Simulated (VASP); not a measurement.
# GeH in VASP: further runs

One slab, GeH, is run at these levels: PBE+D3(BJ), LDA; tasks: relaxation of cell and atoms.

Program: VASP 6.6.1. These are calculated values, not measurements. Logs are shortened: lines on timing, memory, paths and dates and some standing lists are left out, and cuts for length are marked.

## (1) Starting point

The cell holds a slab with vacuum, 4 atoms: a = 3.919 Å, b = 3.919 Å, c = 21.820 Å, α = 90.00°, β = 90.00°, γ = 120.00°.

The cell was built by a generator and needn't be a form met in nature.

## (2) Relaxation of cell and atoms, PBE+D3(BJ)

Contents of INCAR:

```
SYSTEM = GeH
PREC = Accurate
ENCUT = 600
EDIFF = 1E-6
ISMEAR = 0
SIGMA = 0.03
LREAL = .False.
LASPH = .True.
NELM = 80
ALGO = Normal
ISIF = 3
LWAVE = .False.
LCHARG = .False.
GGA = PE
IVDW = 12
IBRION = 2
NSW = 90
EDIFFG = -0.01
LATTICE_CONSTRAINTS = .TRUE. .TRUE. .FALSE.
KPAR = 4
```

Contents of KPOINTS:

```
regular mesh
0
Gamma
  9 9 1
  0 0 0
```

Contents of POSCAR:

```
GeH
1.0
    3.9192000000      0.0000000000      0.0000000000
   -1.9596000000      3.3941267600      0.0000000000
    0.0000000000      0.0000000000     21.8200000000
Ge H
2 2
Direct
    0.3333333300      0.6666666700      0.5183318100
    0.6666666700      0.3333333300      0.4816681900
    0.3333333300      0.6666666700      0.5875343700
    0.6666666700      0.3333333300      0.4124656300
```

Potentials or basis: VASP PAW PBE potentials, release 64 (Ge_d, H).

Run with:

```console
> cat potpaw_PBE.64/Ge_d/POTCAR potpaw_PBE.64/H/POTCAR > POTCAR
> mpirun -np 4 vasp_std > vasp.out
```

OUTCAR:

```text
SYSTEM = GeH
   PREC = Accurate
   ENCUT = 600
   EDIFF = 1E-6
   ISMEAR = 0
   LREAL = .False.
   LASPH = .True.
   NELM = 80
   ISIF = 3
   GGA = PE
   IVDW = 12
   IBRION = 2
   NSW = 90
   EDIFFG = -0.01
 IVDW          = 12

 ion  position               nearest neighbor table
   1  0.333  0.667  0.518-   3 1.51   2 2.40   2 2.40   2 2.40
   2  0.667  0.333  0.482-   4 1.51   1 2.40   1 2.40   1 2.40
   3  0.333  0.667  0.588-   1 1.51
   4  0.667  0.333  0.412-   2 1.51

  LATTYP: Found a hexagonal cell.
 ALAT       =     3.9192000000
 C/A-ratio  =     5.5674627475

  Lattice vectors:

 A1 = (   3.9192000000,   0.0000000000,   0.0000000000)
 A2 = (  -1.9596000000,   3.3941267600,   0.0000000000)
 A3 = (   0.0000000000,   0.0000000000,  21.8200000000)

Analysis of symmetry for initial positions (statically):
=====================================================================
 Subroutine PRICEL returns:
 Original cell was already a primitive cell.

 Routine SETGRP: Setting up the symmetry group for a
 hexagonal supercell.

 Subroutine GETGRP returns: Found 12 space group operations
 (whereof 12 operations were pure point group operations)
 out of a pool of 24 trial point group operations.

The static configuration has the point symmetry D_3d.

Analysis of symmetry for dynamics (positions and initial velocities):
=====================================================================
 Subroutine PRICEL returns:
 Original cell was already a primitive cell.

 Routine SETGRP: Setting up the symmetry group for a
 hexagonal supercell.

 Subroutine GETGRP returns: Found 12 space group operations
 (whereof 12 operations were pure point group operations)
 out of a pool of 24 trial point group operations.

The dynamic configuration has the point symmetry D_3d.

 Subroutine INISYM returns: Found 12 space group operations
 (whereof 12 operations are pure point group operations),
 and found     1 'primitive' translations

----------------------------------------------------------------------------------------

                                     Primitive cell

  volume of cell :     290.2553

  direct lattice vectors                    reciprocal lattice vectors
     3.919200000  0.000000000  0.000000000     0.255154113  0.147313296  0.000000000
    -1.959600000  3.394126760  0.000000000     0.000000000  0.294626592  0.000000000
     0.000000000  0.000000000 21.820000000     0.000000000  0.000000000  0.045829514

  length of vectors
     3.919200000  3.919199998 21.820000000     0.294626592  0.294626592  0.045829514

  position of ions in fractional coordinates (direct lattice)
     0.333333330  0.666666670  0.518331810
     0.666666670  0.333333330  0.481668190
     0.333333330  0.666666670  0.587534370
     0.666666670  0.333333330  0.412465630

  ion indices of the primitive-cell ions
   primitive index   ion index
                 1           1
                 2           2
                 3           3
                 4           4

----------------------------------------------------------------------------------------

 KPOINTS: regular mesh

Automatic generation of k-mesh.
 Grid dimensions read from file:
 generate k-points for:    9    9    1

 Generating k-lattice:

  Cartesian coordinates                     Fractional coordinates (reciprocal lattice)
     0.028350457  0.016368144  0.000000000     0.111111111 -0.000000000  0.000000000
     0.000000000  0.032736288  0.000000000     0.000000000  0.111111111  0.000000000
     0.000000000  0.000000000  0.045829514     0.000000000  0.000000000  1.000000000

  Length of vectors
     0.032736288  0.032736288  0.045829514

  Shift w.r.t. Gamma in fractional coordinates (k-lattice)
     0.000000000  0.000000000  0.000000000

 Subroutine IBZKPT returns following result:
 ===========================================

 Found     12 irreducible k-points:

 Following reciprocal coordinates:
            Coordinates               Weight
  0.000000  0.000000  0.000000      1.000000
  0.111111 -0.000000  0.000000      6.000000
  0.222222  0.000000  0.000000      6.000000
  0.333333  0.000000  0.000000      6.000000
  0.444444  0.000000  0.000000      6.000000
  0.111111  0.111111  0.000000      6.000000
  0.222222  0.111111  0.000000     12.000000
  0.333333  0.111111  0.000000     12.000000
  0.444444  0.111111  0.000000      6.000000
  0.222222  0.222222  0.000000      6.000000
  0.333333  0.222222  0.000000     12.000000
  0.333333  0.333333  0.000000      2.000000
   k-points           NKPTS =     12   k-points in BZ     NKDIM =     12   number of bands    NBANDS=     19
   number of dos      NEDOS =    301   number of ions     NIONS =      4
   total plane-waves  NPLWV = 184320
   dimension x,y,z NGX =    32 NGY =   32 NGZ =  180
   dimension x,y,z NGXF=    64 NGYF=   64 NGZF=  360
   ions per type =               2   2
   NGX,Y,Z   is equivalent  to a cutoff of  13.57, 13.57, 13.71 a.u.
   NGXF,Y,Z  is equivalent  to a cutoff of  27.15, 27.15, 27.43 a.u.
 SYSTEM =  GeH
   PREC   = accura    normal or accurate (medium, high low for compatibility)
   ISTART =      0    job   : 0-new  1-cont  2-samecut
   ICHARG =      2    charge: 1-file 2-atom 10-const
   ISPIN  =      1    spin polarized calculation?
   LNONCOLLINEAR =      F non collinear calculations
   LSORBIT =      F    spin-orbit coupling
   LASPH  =      T    aspherical Exc in radial PAW
   ENCUT  =  600.0 eV  44.10 Ry    6.64 a.u.   7.83  7.83 43.58*2*pi/ulx,y,z
   NELM   =     80;   NELMIN=  2; NELMDL= -5     # of ELM steps
   EDIFF  = 0.1E-05   stopping-criterion for ELM
   LREAL  =      F    real-space projection
   EDIFFG = -.1E-01   stopping-criterion for IOM
   NSW    =     90    number of steps for IOM
   IBRION =      2    ionic relax: 0-MD 1-quasi-New 2-CG
   NFREE  =      1    steps in history (QN), initial steepest desc. (CG)
   ISIF   =      3    stress and relaxation
   ISYM   =      2    0-nonsym 1-usesym 2-fastsym
   POTIM  = 0.5000    time-step for ionic-motion
   TEBEG  =    0.0;   TEEND  =   0.0 temperature during run
   PSTRESS=    0.0 pullay stress
   NELECT =      30.0000    total number of electrons
   NUPDOWN=      -1.0000    fix difference up-down
   EMIN   =  10.00;   EMAX   =-10.00  energy-range for DOS
   EFERMI =   0.00;   METHOD = LEGACY
   ISMEAR =     0;   SIGMA  =   0.03  broadening in eV -4-tet -1-fermi 0-gaus
   EFERMI_NEDOS =   21; number of points for ismear=-14 and -15
   IALGO  =     38    algorithm
   IMIX   =      4    mixing-type and parameters
     AMIX     =   0.40;   BMIX     =  1.00
     AMIX_MAG =   1.60;   BMIX_MAG =  1.00
  volume/ion in A,a.u.               =      72.56       489.68
  Fermi-wavevector in a.u.,A,eV,Ry     =   0.768284  1.451846  8.030981  0.590260
  Thomas-Fermi vector in A             =   1.869024
   LORBIT       =      0    0 simple, 1 ext, 2 COOP (PROOUT), +10 PAW based schemes
   GGA     = PE    functional components
   LHFCALC =     F    Hartree Fock is set to
   AEXX    =    0.0000 exact exchange contribution
   IVDW    =    12    specifies the selected vdW correction
   LEPSILON=     F    determine dielectric tensor
   LRPA    =     F    only Hartree local field effects (RPA)
 conjugate gradient relaxation of ions
 non-spin polarized calculation
 Gauss-broadening in eV      SIGMA  =   0.03
  energy-cutoff  :      600.00
  volume of cell :      290.26
 maximum number of plane-waves:      9717
 NGX is ok and might be reduce to    32
   NGX = 15   NGY = 15   NGZ = 87

--------------------------------------- Ionic step        1  -------------------------------------------

 number of electron      29.9999999 magnetization

 Free energy of the ion-electron system (eV)
  ---------------------------------------------------
  ext. energy  EPLUGINS =         0.00000000
  ---------------------------------------------------
  free energy    TOTEN  =       -15.31601853 eV

  energy without entropy =      -15.31601853  energy(sigma->0) =      -15.31601853

------------------------ aborting loop because EDIFF is reached ----------------------------------------

 Edisp (eV)   -0.36005

 E8    (eV) :    -0.1557

  FORCE on cell =-STRESS in cart. coord.  units (eV):
  Direction    XX          YY          ZZ          XY          YZ          ZX
  --------------------------------------------------------------------------------------
  -------------------------------------------------------------------------------------
  Total       1.62014     1.62014     1.64830    -0.00000    -0.00000    -0.00000
  in kB       8.94299     8.94299     9.09844    -0.00000    -0.00000    -0.00000
  external pressure =        8.99 kB  Pullay stress =        0.00 kB

 VOLUME and BASIS-vectors are now :
 -----------------------------------------------------------------------------
  energy-cutoff  :      600.00
  volume of cell :      290.26
      direct lattice vectors                 reciprocal lattice vectors
     3.919200000  0.000000000  0.000000000     0.255154113  0.147313296  0.000000000
    -1.959600000  3.394126760  0.000000000     0.000000000  0.294626592  0.000000000
     0.000000000  0.000000000 21.820000000     0.000000000  0.000000000  0.045829514
[... 253 lines left out ...]
 POSITION                                       TOTAL-FORCE (eV/Angst)
 -----------------------------------------------------------------------------------
     -0.00000      2.33278     11.28220         0.000000      0.000000     -0.010322
      2.02024      1.16639     10.53780        -0.000000     -0.000000      0.010322
     -0.00000      2.33278     12.83025        -0.000000      0.000000      0.000459
      2.02024      1.16639      8.98975        -0.000000     -0.000000     -0.000459
 -----------------------------------------------------------------------------------
    total drift:                               -0.000000      0.000000      0.000000

  FREE ENERGIE OF THE ION-ELECTRON SYSTEM (eV)
  ---------------------------------------------------
  free  energy   TOTEN  =       -15.7452758409 eV

  energy  without entropy=      -15.7452758409  energy(sigma->0) =      -15.74527584

--------------------------------------- Ionic step        8  -------------------------------------------

 number of electron      30.0000000 magnetization

 Free energy of the ion-electron system (eV)
  ---------------------------------------------------
  ext. energy  EPLUGINS =         0.00000000
  ---------------------------------------------------
  free energy    TOTEN  =       -15.40831496 eV

  energy without entropy =      -15.40831496  energy(sigma->0) =      -15.40831496

 E-fermi :  -3.2753     XC(G=0):  -2.3245

 val. band max:       -3.4325162667   @ k =   0.0000   0.0000   0.0000
 cond. band min:      -2.3095304097   @ k =   0.0000   0.0000   0.0000
 fundamental gap:      1.1229858571
 Fermi energy:        -3.2753020863

 k-point     1 :       0.0000    0.0000    0.0000
  band No.  band energies     occupation
      1     -27.4614      2.00000
      2     -27.4614      2.00000
      3     -27.3901      2.00000
      4     -27.3901      2.00000
      5     -27.3593      2.00000
      6     -27.3135      2.00000
[... 11 lines left out ...]
     18       0.7239      0.00000
     19       0.7239      0.00000
[... 266 lines left out ...]
 POSITION                                       TOTAL-FORCE (eV/Angst)
 -----------------------------------------------------------------------------------
     -0.00000      2.33310     11.28143        -0.000000      0.000000     -0.006776
      2.02052      1.16655     10.53857        -0.000000     -0.000000      0.006776
     -0.00000      2.33310     12.82915         0.000000      0.000000      0.006353
      2.02052      1.16655      8.99085         0.000000     -0.000000     -0.006353
 -----------------------------------------------------------------------------------
    total drift:                               -0.000000      0.000000      0.000000

  FREE ENERGIE OF THE ION-ELECTRON SYSTEM (eV)
  ---------------------------------------------------
  free  energy   TOTEN  =       -15.7452850074 eV

  energy  without entropy=      -15.7452850074  energy(sigma->0) =      -15.74528501

 reached required accuracy - stopping structural energy minimisation
```

Run time: 1.9 min. Hardware: 4 MPI ranks of Intel Xeon 6975P-C (Granite Rapids), shared host; peak memory 0.52 GiB.

Results:

| Item | Value |
| --- | --- |
| Free energy | -15.7453 eV |
| Relaxed volume | 77.15 Å³/atom |
| Relaxed cell | a = 4.041 Å, b = 4.041 Å, c = 21.820 Å, α = 90.00°, β = 90.00°, γ = 120.00° |
| Space group after relaxing (to 0.05 Å) | P-3m1 (No. 164) |
| Energy gained by relaxing | 17.3 meV/atom |
| Ionic steps | 8 |
| Largest force after relaxing | 0.007 eV/Å |
| Band gap on the k mesh | 1.12 eV, direct |
| Dispersion energy per atom | -0.084 eV |

Forces on the atoms (eV/Å):
```
Ge   0.000  0.000 -0.007
Ge   0.000  0.000  0.007
H    0.000  0.000  0.006
H    0.000  0.000 -0.006
```

Step by step:
| step | energy change (eV) | largest force (eV/Å) | pressure (GPa) | volume (Å³) |
| --- | --- | --- | --- | --- |
| 1 | 0.0000 | 0.5522 | 0.90 | 290.26 |
| 2 | -0.0581 | 0.3105 | 0.13 | 301.71 |
| 3 | -0.0581 | 0.3002 | 0.13 | 301.59 |
| 4 | -0.0672 | 0.1457 | -0.09 | 309.16 |
| 5 | -0.0679 | 0.0628 | -0.05 | 307.56 |
| 6 | -0.0685 | 0.0468 | -0.04 | 307.79 |
| 7 | -0.0692 | 0.0103 | 0.00 | 308.50 |
| 8 | -0.0692 | 0.0068 | -0.01 | 308.58 |

Final structure:
```xyz
4
Lattice="4.0410 0.0000 0.0000 -2.0205 3.4996 0.0000 0.0000 0.0000 21.8200" Properties=species:S:1:pos:R:3 pbc="T T T"
Ge    0.0000    2.3331   11.2814
Ge    2.0205    1.1665   10.5386
H     0.0000    2.3331   12.8292
H     2.0205    1.1665    8.9908
```

Expect the measured gap to be larger: semilocal functionals such as PBE lack the derivative discontinuity.

## (3) Relaxation of cell and atoms, PBE+D3(BJ)

This run uses another cell than the first one, of 77.15 Å³/atom, 1.063 times its volume.

Edit INCAR of step 2 so:

```diff
@@ -3,3 +3,3 @@
 ENCUT = 600
-EDIFF = 1E-6
+EDIFF = 1E-7
 ISMEAR = 0
@@ -17,3 +17,3 @@
 NSW = 90
-EDIFFG = -0.01
+EDIFFG = -0.005
 LATTICE_CONSTRAINTS = .TRUE. .TRUE. .FALSE.
```

KPOINTS is that of step 2.

Contents of POSCAR:

```
GeH                                     
1.0
    4.0410453272     -0.0000000000      0.0000000000
   -2.0205226636      3.4996479085      0.0000000000
    0.0000000000      0.0000000000     21.8200000000
  Ge              H             
     2     2
Direct
     0.3333333300000021    0.6666666699999979    0.5170226343063060
     0.6666666699999979    0.3333333300000021    0.4829773656936940
     0.3333333300000021    0.6666666699999979    0.5879538880101689
     0.6666666699999979    0.3333333300000021    0.4120461119898311
```

Potentials or basis: VASP PAW PBE potentials, release 64 (Ge_d, H).

Run with:

```console
> cat potpaw_PBE.64/Ge_d/POTCAR potpaw_PBE.64/H/POTCAR > POTCAR
> mpirun -np 4 vasp_std > vasp.out
```

OUTCAR:

```text
SYSTEM = GeH
   PREC = Accurate
   ENCUT = 600
   EDIFF = 1E-7
   ISMEAR = 0
   LREAL = .False.
   LASPH = .True.
   NELM = 80
   ISIF = 3
   GGA = PE
   IVDW = 12
   IBRION = 2
   NSW = 90
   EDIFFG = -0.005
 IVDW          = 12

 ion  position               nearest neighbor table
   1  0.333  0.667  0.517-   3 1.55   2 2.45   2 2.45   2 2.45
   2  0.667  0.333  0.483-   4 1.55   1 2.45   1 2.45   1 2.45
   3  0.333  0.667  0.588-   1 1.55
   4  0.667  0.333  0.412-   2 1.55

  LATTYP: Found a hexagonal cell.
 ALAT       =     4.0410453272
 C/A-ratio  =     5.3995929848

  Lattice vectors:

 A1 = (   4.0410453272,   0.0000000000,   0.0000000000)
 A2 = (  -2.0205226636,   3.4996479085,   0.0000000000)
 A3 = (   0.0000000000,   0.0000000000,  21.8200000000)

Analysis of symmetry for initial positions (statically):
[... 163 lines left out ...]
  ---------------------------------------------------
  free energy    TOTEN  =       -15.40901942 eV

  energy without entropy =      -15.40901942  energy(sigma->0) =      -15.40901942

------------------------ aborting loop because EDIFF is reached ----------------------------------------

 Edisp (eV)   -0.33697

 E8    (eV) :    -0.1456
[... 75 lines left out ...]
--------------------------------------- Ionic step        3  -------------------------------------------

 number of electron      30.0000000 magnetization

 Free energy of the ion-electron system (eV)
  ---------------------------------------------------
  ext. energy  EPLUGINS =         0.00000000
  ---------------------------------------------------
  free energy    TOTEN  =       -15.40902561 eV

  energy without entropy =      -15.40902561  energy(sigma->0) =      -15.40902561

 E-fermi :  -3.2787     XC(G=0):  -2.3188

 val. band max:       -3.4358029681   @ k =   0.0000   0.0000   0.0000
 cond. band min:      -2.3130488879   @ k =   0.0000   0.0000   0.0000
 fundamental gap:      1.1227540802
 Fermi energy:        -3.2787351319

 k-point     1 :       0.0000    0.0000    0.0000
  band No.  band energies     occupation
      1     -27.4643      2.00000
      2     -27.4643      2.00000
      3     -27.3930      2.00000
      4     -27.3930      2.00000
      5     -27.3621      2.00000
      6     -27.3162      2.00000
[... 288 lines left out ...]
  FREE ENERGIE OF THE ION-ELECTRON SYSTEM (eV)
  ---------------------------------------------------
  free  energy   TOTEN  =       -15.7459919205 eV

  energy  without entropy=      -15.7459919205  energy(sigma->0) =      -15.74599192

 reached required accuracy - stopping structural energy minimisation
```

CONTCAR:

```text
GeH
   1.00000000000000
     4.0410679627074204   -0.0000000000000000    0.0000000000000000
    -2.0205339813537102    3.4996675114244087    0.0000000000000000
     0.0000000000000000    0.0000000000000000   21.8200000000000003
  Ge              H
     2     2
Direct
     0.3333333300000021    0.6666666699999979    0.5170139327235346
     0.6666666699999979    0.3333333300000021    0.4829860672764654
     0.3333333300000021    0.6666666699999979    0.5879610697789560
     0.6666666699999979    0.3333333300000021    0.4120389302210440

  0.00000000E+00  0.00000000E+00  0.00000000E+00
  0.00000000E+00  0.00000000E+00  0.00000000E+00
  0.00000000E+00  0.00000000E+00  0.00000000E+00
  0.00000000E+00  0.00000000E+00  0.00000000E+00
```

Wall time 48 s (4 MPI ranks of Intel Xeon 6975P-C (Granite Rapids), shared host); peak memory 0.52 GiB.

What came out:

```yaml
Free_energy: -15.7460 eV
Energy_gained_by_relaxing: 0.0 meV/atom
Ionic_steps: 3
Band_gap_on_the_k_mesh: 1.12 eV, direct
Dispersion_energy_per_atom: -0.084 eV
```

Final structure:
```
Ge H
1.0
     4.04107    0.00000    0.00000
    -2.02053    3.49967    0.00000
     0.00000    0.00000   21.82000
Ge H
2 2
Direct
  0.33333 0.66667 0.51701
  0.66667 0.33333 0.48299
  0.33333 0.66667 0.58796
  0.66667 0.33333 0.41204
```

Levels at points of the mesh, in eV from the valence-band top:
| k point | band 12 | band 13 | band 14 | band 15 | band 16 | band 17 | band 18 | band 19 |
| --- | --- | --- | --- | --- | --- | --- | --- | --- |
| (0.00, 0.00, 0.00) | -6.25 | -2.51 | 0.00 | 0.00 | 1.12 | 3.79 | 4.16 | 4.16 |

A hybrid or GW would open this gap; PBE tends to underestimate it.

[end of part 1 of 2]
